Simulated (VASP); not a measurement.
# In2SbAs (Cm) in VASP: a series of runs

Aim: see how the results for In2SbAs move with the level of theory and the settings. Levels: LDA, PBEsol. Tasks: relaxation of cell and atoms.

All numbers are computed with VASP 6.6.1; they aren't measurements. Logs are shortened: lines on timing, memory, paths and dates and some standing lists are left out, and cuts for length are marked.

## (1) The crystal as given

The structure is monoclinic, space group Cm (No. 8). Conventional cell: a = 14.939 Å, b = 4.504 Å, c = 7.802 Å, α = 90.00°, β = 100.02°, γ = 90.00°. In (site symmetry m) has 2 As at 2.76 Å and 2 Sb at 2.76 Å as nearest neighbours. In (site symmetry m) is surrounded by 1 As at 2.76 Å and 3 Sb at 2.76 Å. In (site symmetry m) is surrounded by 2 Sb at 2.76 Å and 2 As at 2.76 Å. Around In (site symmetry m) lie 3 As at 2.76 Å and 1 Sb at 2.76 Å. Sb (site symmetry m) has 4 In at 2.76 Å as nearest neighbours. Around Sb (site symmetry m) lie 4 In at 2.76 Å. Around As (site symmetry m) lie 4 In at 2.76 Å. Around As (site symmetry m) lie 4 In at 2.76 Å.

The cell comes from a database or a generator and needn't be the stable form of this composition.

## (2) Relaxation of cell and atoms, LDA

File INCAR:

```
  PREC = Accurate
  ENCUT = 300
  EDIFF = 1E-6
  ISMEAR = 0
  SIGMA = 0.02
  LREAL = False
  LASPH = True
  NELM = 100
  ALGO = Normal
  ISIF = 3
  LWAVE = False
  LCHARG = False
  IBRION = 2
  NSW = 60
  EDIFFG = -0.02
  KPAR = 4
```

File KPOINTS:

```
Automatic mesh
0
Gamma
  3 3 2
```

File POSCAR:

```
In2SbAs
1.0
   -3.1850861800     -6.3701723700     -3.1850861800
   -6.3701723700      3.1850861800      3.1850861800
    0.0000000000      6.3701723700     -6.3701723700
In Sb As
8 4 4
Direct
    0.6250000000      0.4375000000      0.6562500000
    0.1250000000      0.1875000000      0.7812500000
    0.6250000000      0.4375000000      0.1562500000
    0.1250000000      0.1875000000      0.2812500000
    0.6250000000      0.9375000000      0.9062500000
    0.6250000000      0.9375000000      0.4062500000
    0.1250000000      0.6875000000      0.5312500000
    0.1250000000      0.6875000000      0.0312500000
    0.5000000000      0.2500000000      0.8750000000
    0.5000000000      0.2500000000      0.3750000000
    0.0000000000      0.0000000000      0.5000000000
    0.0000000000      0.0000000000      0.0000000000
    0.5000000000      0.7500000000      0.6250000000
    0.0000000000      0.5000000000      0.7500000000
    0.5000000000      0.7500000000      0.1250000000
    0.0000000000      0.5000000000      0.2500000000
```

Potentials or basis: VASP PAW LDA potentials, release 64 (In_d, Sb, As).

On the command line:

```bash
cat potpaw_LDA.64/In_d/POTCAR potpaw_LDA.64/Sb/POTCAR potpaw_LDA.64/As/POTCAR > POTCAR
mpirun -np 8 vasp_std > vasp.out
```

OUTCAR:

```text
PREC = Accurate
   ENCUT = 300
   EDIFF = 1E-6
   ISMEAR = 0
   LREAL = False
   LASPH = True
   NELM = 100
   ISIF = 3
   IBRION = 2
   NSW = 60
   EDIFFG = -0.02

 ion  position               nearest neighbor table
   1  0.625  0.438  0.656-  13 2.76  14 2.76  10 2.76   9 2.76
   2  0.125  0.188  0.781-  14 2.76   9 2.76  11 2.76  12 2.76
   3  0.625  0.438  0.156-  15 2.76  16 2.76   9 2.76  10 2.76
   4  0.125  0.188  0.281-  16 2.76  10 2.76  12 2.76  11 2.76
   5  0.625  0.938  0.906-   9 2.76  12 2.76  13 2.76  15 2.76
   6  0.625  0.938  0.406-  10 2.76  11 2.76  15 2.76  13 2.76
[... 8 lines left out ...]
  15  0.500  0.750  0.125-   3 2.76   8 2.76   6 2.76   5 2.76
  16  0.000  0.500  0.250-   4 2.76   3 2.76   7 2.76   8 2.76

  LATTYP: Found a triclinic cell.
 ALAT       =     9.0087841603
 B/A-ratio  =     2.1794494709
 C/A-ratio  =     2.4999999992
 COS(alpha) =     0.0229415743
 COS(beta)  =     0.6000000005
 COS(gamma) =     0.8029550687

  Lattice vectors:

 A1 = (   0.0000000000,  -6.3701723700,   6.3701723700)
 A2 = (  -3.1850861900,  -3.1850861900,  19.1105171000)
 A3 = (   0.0000000100, -22.2956032900,  -3.1850861700)

Analysis of symmetry for initial positions (statically):
=====================================================================
 Subroutine PRICEL returns following result:

  LATTYP: Found a base centered monoclinic cell.
 ALAT       =    14.9393784279
 B/A-ratio  =     0.3015113448
 C/A-ratio  =     0.5222329680
 COS(beta)  =    -0.1740776556

  Lattice vectors:

 A1 = (  -3.1850861800,  -3.1850861850,  -6.3701723650)
 A2 = (  -3.1850861800,  -6.3701723700,  -3.1850861800)
 A3 = (  -6.3701723700,   3.1850861800,   3.1850861800)

   2 primitive cells build up your supercell.

 Routine SETGRP: Setting up the symmetry group for a
 triclinic supercell.

 Subroutine GETGRP returns: Found  1 space group operations
 (whereof  1 operations were pure point group operations)
 out of a pool of  2 trial point group operations.

The static configuration has the point symmetry C_1 .

Analysis of symmetry for dynamics (positions and initial velocities):
=====================================================================
 Subroutine PRICEL returns following result:

  LATTYP: Found a base centered monoclinic cell.
 ALAT       =    14.9393784279
 B/A-ratio  =     0.3015113448
 C/A-ratio  =     0.5222329680
 COS(beta)  =    -0.1740776556

  Lattice vectors:

 A1 = (  -3.1850861800,  -3.1850861850,  -6.3701723650)
 A2 = (  -3.1850861800,  -6.3701723700,  -3.1850861800)
 A3 = (  -6.3701723700,   3.1850861800,   3.1850861800)

   2 primitive cells build up your supercell.

 Routine SETGRP: Setting up the symmetry group for a
 triclinic supercell.

 Subroutine GETGRP returns: Found  1 space group operations
 (whereof  1 operations were pure point group operations)
 out of a pool of  2 trial point group operations.

The dynamic configuration has the point symmetry C_1 .

 Subroutine INISYM returns: Found  1 space group operations
 (whereof  1 operations are pure point group operations),
 and found     2 'primitive' translations

----------------------------------------------------------------------------------------

                                     Primitive cell

  volume of cell :     258.4958

  direct lattice vectors                    reciprocal lattice vectors
    -3.185086180 -3.185086185 -6.370172365    -0.039245406  0.117736217 -0.196227029
    -3.185086180 -6.370172370 -3.185086180    -0.039245406 -0.196227029  0.117736218
    -6.370172370  3.185086180  3.185086180    -0.117736218  0.039245406  0.039245406

  length of vectors
     7.801835934  7.801835936  7.801835936     0.232178952  0.232178952  0.130162286

  position of ions in fractional coordinates (direct lattice)
     0.312500000  0.312500000  0.437500000
     0.562500000  0.562500000  0.187500000
     0.812500000  0.812500000  0.937500000
[... 49 lines left out ...]
 -0.333333  0.333333  0.000000      2.000000
  0.000000  0.000000  0.500000      1.000000
[... 38 lines left out ...]
  energy-cutoff  :      300.00
  volume of cell :      516.99
 maximum number of plane-waves:      6116
 NGX is ok and might be reduce to    48
   NGX = 23   NGY = 23   NGZ = 25

--------------------------------------- Ionic step        1  -------------------------------------------

 number of electron     144.0000040 magnetization

 Free energy of the ion-electron system (eV)
  ---------------------------------------------------
  ext. energy  EPLUGINS =         0.00000000
  ---------------------------------------------------
  free energy    TOTEN  =       -67.75806625 eV

  energy without entropy =      -67.75658282  energy(sigma->0) =      -67.75732454

 E-fermi :   4.1656     XC(G=0):  -8.9848

 val. band max:        4.1569143470   @ k =   0.0000   0.0000   0.0000
 cond. band min:       4.1687854005   @ k =   0.0000   0.0000   0.0000
 fundamental gap:      0.0118710535
 Fermi energy:         4.1656152337

 k-point     1 :       0.0000    0.0000    0.0000
  band No.  band energies     occupation
      1     -10.3627      2.00000
      2     -10.3535      2.00000
      3     -10.3405      2.00000
      4     -10.3055      2.00000
      5     -10.2818      2.00000
      6     -10.2738      2.00000
[... 859 lines left out ...]
     83       7.4677      0.00000
     84       7.4688      0.00000
 [bands above 84 left out]

------------------------ aborting loop because EDIFF is reached ----------------------------------------

  FORCE on cell =-STRESS in cart. coord.  units (eV):
  Direction    XX          YY          ZZ          XY          YZ          ZX
  --------------------------------------------------------------------------------------
  -------------------------------------------------------------------------------------
  Total       -8.7208191     -7.5393616     -7.6091160     -0.0004032     -0.6261002     -0.0442049
  in kB      -27.0261582    -23.3647753    -23.5809468     -0.0012495     -1.9403089     -0.1369927
  external PRESSURE =     -24.6572934 kB  Pullay stress =       0.0000000 kB
[... 131 lines left out ...]
  FREE ENERGIE OF THE ION-ELECTRON SYSTEM (eV)
  ---------------------------------------------------
  free  energy   TOTEN  =       -68.2829854886 eV

  energy  without entropy=      -68.2818331350  energy(sigma->0) =      -68.28240931

[... ionic steps 4 to 14 ...]

--------------------------------------- Ionic step       15  -------------------------------------------

 number of electron     144.0000064 magnetization

------------------------ aborting loop because EDIFF is reached ----------------------------------------
[... 95 lines left out ...]
--------------------------------------- Ionic step       17  -------------------------------------------

 number of electron     144.0000046 magnetization

 Free energy of the ion-electron system (eV)
  ---------------------------------------------------
  ext. energy  EPLUGINS =         0.00000000
  ---------------------------------------------------
  free energy    TOTEN  =       -68.58009908 eV

  energy without entropy =      -68.58004419  energy(sigma->0) =      -68.58007163

 E-fermi :   4.8613     XC(G=0):  -9.2608

 val. band max:        4.8258979315   @ k =   0.0000   0.0000   0.0000
 cond. band min:       4.8966500094   @ k =   0.0000   0.0000   0.0000
 fundamental gap:      0.0707520779
 Fermi energy:         4.8612739711

 k-point     1 :       0.0000    0.0000    0.0000
  band No.  band energies     occupation
      1      -9.8363      2.00000
      2      -9.8241      2.00000
      3      -9.8237      2.00000
      4      -9.7916      2.00000
      5      -9.7344      2.00000
      6      -9.7222      2.00000
[... 859 lines left out ...]
     83       8.2147      0.00000
     84       8.2347      0.00000
 [bands above 84 left out]

------------------------ aborting loop because EDIFF is reached ----------------------------------------

  FORCE on cell =-STRESS in cart. coord.  units (eV):
  Direction    XX          YY          ZZ          XY          YZ          ZX
  --------------------------------------------------------------------------------------
  -------------------------------------------------------------------------------------
  Total        0.0516778      0.0632641      0.0652210     -0.0574960      0.0344926     -0.0671035
  in kB        0.1708159      0.2091131      0.2155815     -0.1900473      0.1140120     -0.2218038
  external PRESSURE =       0.1985035 kB  Pullay stress =       0.0000000 kB
[... 31 lines left out ...]
  FREE ENERGIE OF THE ION-ELECTRON SYSTEM (eV)
  ---------------------------------------------------
  free  energy   TOTEN  =       -68.5800990754 eV

  energy  without entropy=      -68.5800441905  energy(sigma->0) =      -68.58007163

 reached required accuracy - stopping structural energy minimisation
```

Wall time 8.3 min (8 MPI ranks of AMD EPYC 7R13 (Zen 3), shared host); peak memory 0.28 GiB.

Results:

```
Free energy                            : -68.5801 eV
Relaxed volume                         : 30.29 Å³/atom
Relaxed cell                           : a = 7.638 Å, b = 7.615 Å, c = 8.854 Å, α = 89.95°, β = 106.88°, γ = 99.99°
Space group after relaxing (to 0.05 Å) : Cm (No. 8)
Energy gained by relaxing              : 51.4 meV/atom
Ionic steps                            : 17
Pressure after relaxing                : 0.0 GPa
Largest force after relaxing           : 0.016 eV/Å
Band gap on the k mesh                 : 0.07 eV
```

Forces in eV/Å, atoms in the order of the input:
```
In   0.012 -0.008 -0.008
In   0.003 -0.006 -0.007
In   0.012 -0.008 -0.008
In   0.003 -0.006 -0.007
In   0.003 -0.002 -0.002
In   0.003 -0.002 -0.002
In  -0.008  0.000  0.001
In  -0.008  0.000  0.001
Sb   0.000  0.004  0.004
Sb   0.000  0.004  0.004
Sb  -0.005  0.004  0.003
Sb  -0.005  0.004  0.003
As  -0.009  0.006  0.005
As   0.004  0.003  0.003
As  -0.009  0.006  0.005
As   0.004  0.003  0.003
```

Step by step:
```
step  energy change (eV)  largest force (eV/Å)  pressure (GPa)  volume (Å³)
   1              0.0000                1.0065           -2.47       516.99
   2             -0.5212                0.7660            0.79       480.67
   3             -0.5249                0.7412            1.17       477.24
   4             -0.7418                0.2640            0.57       480.92
   5             -0.7824                0.3695            0.23       483.38
   6             -0.8053                0.1650           -0.20       487.07
   7             -0.8059                0.1503           -0.28       487.70
   8             -0.8154                0.0605            0.01       484.91
   9             -0.8154                0.0631            0.03       484.73
  10             -0.8170                0.0505            0.02       484.89
  11             -0.8183                0.0588           -0.02       485.20
  12             -0.8193                0.0419           -0.02       485.11
  13             -0.8199                0.0442           -0.01       484.97
  14             -0.8200                0.0482            0.00       484.94
  15             -0.8209                0.0363            0.00       484.86
  16             -0.8218                0.0296            0.01       484.64
  17             -0.8220                0.0163            0.02       484.72
```

Final structure:
```xyz
16
Lattice="-3.0945 -6.2495 -3.1164 -6.2016 3.1277 3.1230 -0.0022 6.2633 -6.2581" Properties=species:S:1:pos:R:3 pbc="T T T"
In   -4.7912    1.5458   -4.7142
In   -1.6049    4.7895   -4.6018
In   -4.7901   -1.5858   -1.5852
In   -1.6038    1.6579   -1.4728
In   -7.6054    4.7258   -4.6669
In   -7.6043    1.5942   -1.5379
In   -4.6074    4.6101   -1.6515
In   -4.6063    1.4785    1.4776
Sb   -3.1257    3.1449   -6.2471
Sb   -3.1246    0.0133   -3.1180
Sb   -9.2398    0.0098   -3.1244
Sb   -9.2409    3.1414   -6.2534
As   -6.1595    3.1246   -3.1392
As   -3.1669    6.2636   -3.1301
As   -6.1584   -0.0070   -0.0101
As   -3.1658    3.1319   -0.0010
```

Caveat: spin-orbit coupling is left out, which moves the levels of the heavy elements.

## (3) Relaxation of cell and atoms, PBEsol

File INCAR:

```
PREC     = Accurate       # precision mode
ENCUT    = 200            # plane-wave cutoff, eV
EDIFF    = 1E-6           # SCF threshold, eV
ISMEAR   = 0              # smearing method
SIGMA    = 0.02           # smearing width, eV
LREAL    = F              # projectors in reciprocal space
LASPH    = T              # aspherical terms in the spheres
NELM     = 80             # most SCF steps
ALGO     = Normal         # electronic algorithm
ISIF     = 3              # what is computed and relaxed
LWAVE    = F              # write WAVECAR
LCHARG   = F              # write CHGCAR
GGA      = PS             # functional
IBRION   = 2              # ionic algorithm
NSW      = 40             # ionic steps
EDIFFG   = -0.01          # ionic threshold
KPAR     = 8
```

File KPOINTS:

```
Automatic mesh
0
Gamma
  5 5 4
```

POSCAR is that of step 2.

Potentials or basis: VASP PAW PBE potentials, release 64 (In_d, Sb, As).

On the command line:

```bash
cat potpaw_PBE.64/In_d/POTCAR potpaw_PBE.64/Sb/POTCAR potpaw_PBE.64/As/POTCAR > POTCAR
mpirun -np 8 vasp_std > vasp.out
```

It took 25 min on 8 MPI ranks of Intel Xeon Platinum 8488C (Sapphire Rapids), shared host; peak memory 0.56 GiB.

The run converged, but a check on its numbers failed (symmetry, net force, bounds or a known fault of this set-up), so they aren't taken as properties of the crystal.

Caveat: the cutoff lies under the usual one of these potentials, so the numbers hold a large basis-set error; the PAW data sets were made with another functional, which shifts forces and pressure a little; spin-orbit coupling is left out, which moves the levels of the heavy elements; an odd mesh through Γ misses points on the zone boundary, where band edges often lie.

## (4) Relaxation of cell and atoms, PBEsol

File INCAR:

```
SYSTEM = In2SbAs
PREC = Accurate
ENCUT = 600
EDIFF = 1E-7
ISMEAR = 0
SIGMA = 0.02
LREAL = .FALSE.
LASPH = .TRUE.
NELM = 80
ALGO = Fast
ISIF = 3
LWAVE = .FALSE.
LCHARG = .FALSE.
GGA = PS
IBRION = 2
NSW = 60
EDIFFG = -0.005
KPAR = 2
```

File KPOINTS:

```
regular mesh
0
G
  2 2 2
  0 0 0
```

POSCAR is that of step 3.

On the command line:

```bash
cat potpaw_PBE.64/In_d/POTCAR potpaw_PBE.64/Sb/POTCAR potpaw_PBE.64/As/POTCAR > POTCAR
mpirun -np 8 vasp_std > vasp.out
```

Wall time 37 min (8 MPI ranks of Intel Xeon Platinum 8488C (Sapphire Rapids), shared host); peak memory 0.42 GiB.

The run converged. Its results:

| Quantity | Value |
| --- | --- |
| Free energy | -64.1829 eV |
| Relaxed volume | 31.45 Å³/atom |
| Relaxed cell | a = 7.740 Å, b = 7.725 Å, c = 8.935 Å, α = 89.83°, β = 106.81°, γ = 99.87° |
| Space group after relaxing (to 0.05 Å) | Cm (No. 8) |
| Energy gained by relaxing | 38.2 meV/atom |
| Ionic steps | 21 |
| Pressure after relaxing | 0.0 GPa |
| Band gap on the k mesh | 0.11 eV |

Forces in eV/Å, atoms in the order of the input:
```
In   0.001  0.001  0.001
In  -0.001 -0.001  0.000
In   0.001  0.001  0.001
In  -0.001 -0.001  0.000
In   0.001 -0.001 -0.001
In   0.001 -0.001 -0.001
In   0.000  0.000  0.001
In   0.000  0.000  0.001
Sb   0.002  0.000  0.000
Sb   0.002  0.000  0.000
Sb  -0.001  0.001  0.001
Sb  -0.001  0.001  0.001
As   0.001 -0.001 -0.001
As  -0.002  0.001  0.000
As   0.001 -0.001 -0.001
As  -0.002  0.001  0.000
```

The path:
```tsv
step	energy change (eV)	largest force (eV/Å)	pressure (GPa)	volume (Å³)
1	0.0000	1.0738	-0.77	516.99
2	-0.3375	0.6774	0.05	505.53
3	-0.4691	0.3859	1.38	491.15
4	-0.5621	0.3096	-0.24	506.13
5	-0.5700	0.3094	0.09	502.75
6	-0.5964	0.1672	-0.08	504.36
7	-0.6006	0.1018	-0.18	505.28
8	-0.6048	0.0759	0.11	502.32
9	-0.6050	0.0674	0.04	502.91
10	-0.6069	0.0459	0.05	503.13
11	-0.6085	0.0452	-0.03	503.59
12	-0.6098	0.0318	0.01	502.98
13	-0.6100	0.0370	0.07	502.47
14	-0.6108	0.0368	0.04	502.84
15	-0.6112	0.0394	-0.01	503.29
16	-0.6113	0.0401	-0.01	503.40
17	-0.6116	0.0217	-0.01	503.34
18	-0.6117	0.0078	0.00	503.25
19	-0.6117	0.0058	0.00	503.27
20	-0.6117	0.0059	0.00	503.26
21	-0.6117	0.0025	0.00	503.24
```

Final structure:
```
In Sb As
1.0
    -3.14353   -6.32606   -3.16355
    -6.29759    3.17217    3.15568
    -0.01075    6.32393   -6.31216
In Sb As
8 4 4
Cartesian
  -4.8762 1.5538 -4.7628
  -1.6437 4.8355 -4.6386
  -4.8708 -1.6082 -1.6067
  -1.6383 1.6736 -1.4825
  -7.7374 4.7720 -4.7163
  -7.7320 1.6100 -1.5602
  -4.6891 4.6578 -1.6683
  -4.6838 1.4958 1.4878
  -3.1732 3.1738 -6.3078
  -3.1679 0.0118 -3.1518
  -9.3813 0.0074 -3.1677
  -9.3867 3.1694 -6.3238
  -6.2581 3.1606 -3.1745
  -3.2174 6.3379 -3.1529
  -6.2527 -0.0014 -0.0184
  -3.2120 3.1759 0.0032
```

Levels at points of the mesh, in eV from the valence-band top:
| k point | band 69 | band 70 | band 71 | band 72 | band 73 | band 74 | band 75 | band 76 |
| --- | --- | --- | --- | --- | --- | --- | --- | --- |
| (0.00, 0.00, 0.00) | -0.78 | -0.46 | -0.05 | 0.00 | 0.11 | 0.56 | 1.96 | 2.01 |
| (0.50, 0.00, 0.00) | -0.59 | -0.54 | -0.47 | -0.30 | 0.41 | 0.79 | 1.16 | 1.44 |
| (0.00, 0.50, 0.00) | -0.91 | -0.91 | -0.87 | -0.60 | 0.59 | 1.36 | 1.57 | 1.62 |
| (0.50, 0.50, 0.00) | -0.97 | -0.93 | -0.78 | -0.26 | 0.55 | 1.35 | 1.38 | 1.57 |
| (0.00, 0.00, 0.50) | -1.01 | -1.01 | -0.48 | -0.48 | 1.60 | 1.60 | 2.20 | 2.20 |
| (0.50, 0.00, 0.50) | -1.22 | -1.22 | -0.94 | -0.94 | 1.90 | 1.90 | 2.02 | 2.02 |
| (0.00, 0.50, 0.50) | -0.89 | -0.89 | -0.67 | -0.67 | 1.55 | 1.55 | 2.04 | 2.04 |
| (0.50, 0.50, 0.50) | -1.40 | -1.40 | -1.20 | -1.20 | 1.96 | 1.96 | 1.98 | 1.98 |

Caveat: the k mesh is coarse (spacing up to 0.43 Å⁻¹), so the values aren't converged; the PAW data sets were made with another functional, which shifts forces and pressure a little; spin-orbit coupling is left out, which moves the levels of the heavy elements.
